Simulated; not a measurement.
## 4 guesses for AlB3As4 and where they end

Method: DFT PBE, scalar-relativistic, plane waves, PAW. All cells share a 420 eV cutoff and Γ-centred k meshes spaced at most about 0.3 Å⁻¹ (2π included). No spin polarisation in the final relaxations.

Each guess was relaxed in cell and atoms at zero pressure, within the symmetry of its start. All energies are static (0 K, no zero-point motion). Coordination counts As atoms around Al and B (those within 1.25 times the shortest such distance or 1.15 times the sum of covalent radii). For orderings, «n of Z unlike» gives the unlike atoms among the Z nearest shared sites at the start, averaged over those sites.

| guess | made from | start group | V start (Å³/atom) | end group | V end (Å³/atom) | coordination at the end | gap on mesh (eV) | E over the lowest end (meV/atom) |
| --- | --- | --- | --- | --- | --- | --- | --- | --- |
| 1 | Al/B on zinc blende sites, 6.0 of 12 unlike | P-43m | 16.8 | P-43m | 16.3 | Al 4, B 4 | 0.84 | 66 |
| 2 | Al/B on zinc blende sites, 6.0 of 12 unlike | I-42m | 16.8 | I-42m | 16.1 | Al 4, B 4 | 0.87 | 14 |
| 3 | Al/B on zinc blende sites, 5.0 of 12 unlike | Pmm2 | 16.8 | ? | ? | ? | ? | ? |
| 4 | Al/B on zinc blende sites, 4.0 of 12 unlike | P-4m2 | 16.8 | P-4m2 | 16.1 | Al 4, B 4 | 0.60 | 0 |

Guess 3 as it starts:

```
Al B As
1.0
     3.62072    0.00000    0.00000
     0.00000    7.24144    0.00000
     0.00000    0.00000    5.12047
Al B As
1 3 4
Direct
  0.00000 0.00000 0.00000
  0.50000 0.25000 0.50000
  0.00000 0.50000 0.00000
  0.50000 0.75000 0.50000
  0.50000 0.00000 0.75000
  0.00000 0.25000 0.25000
  0.50000 0.50000 0.75000
  0.00000 0.75000 0.25000
```

Question: Fill in the missing row: what does this guess relax into, and where does it rank?

Answer: It ends in Al and B ordered on zinc blende sites, space group Pmm2 (No. 25), with a = 3.532 Å, b = 7.170 Å, c = 5.082 Å, 16.1 Å³/atom and a gap of 0.49 eV; its coordination is Al 4, B 4. It lies 8 meV/atom over the lowest end, above guess 4 and below guess 2. Counting As atoms around Al and B, this end and the lowest (guess 4) both have Al 4, B 4.

```
Al B As
1.0
     3.53167    0.00000    0.00000
     0.00000    7.17047    0.00000
     0.00000    0.00000    5.08247
Al B As
1 3 4
Direct
  0.00000 0.00000 0.99910
  0.50000 0.26742 0.50064
  0.00000 0.50000 0.00703
  0.50000 0.73258 0.50064
  0.50000 0.00000 0.68929
  0.00000 0.27655 0.26770
  0.50000 0.50000 0.76790
  0.00000 0.72345 0.26770
```

Energies over the elements count from the elements' standard structures at the same level, with no fitted energy shifts.

Question: Is the lowest end bound against the elements?

Answer: Too close to call: its formation energy is +0.003 eV/atom. The formation energy is too near zero to say whether this cell lies below the elements.

Kohn–Sham gaps at this level usually fall short of measured ones. The reference form of As is held partly by dispersion forces, which this level lacks. Cells relaxed within their symmetry can be saddle points. A lower structure may well exist outside this small set. Some structure types and database cells were kept out of the candidates from the start, so a known form may be missing.

Cost: 4 of the runs behind this (PBE cell relaxation; inputs of 8 atoms) took 13 to 90 s of wall time each, on one thread of AMD EPYC 9R45 (Zen 5). Launch command: `dft run input.yaml --threads 1 --pin off --max-ram 2560MiB --backend cpu --events-out ev --progress --plain --runs-dir out`. The hosts were shared, and the program was a development build.
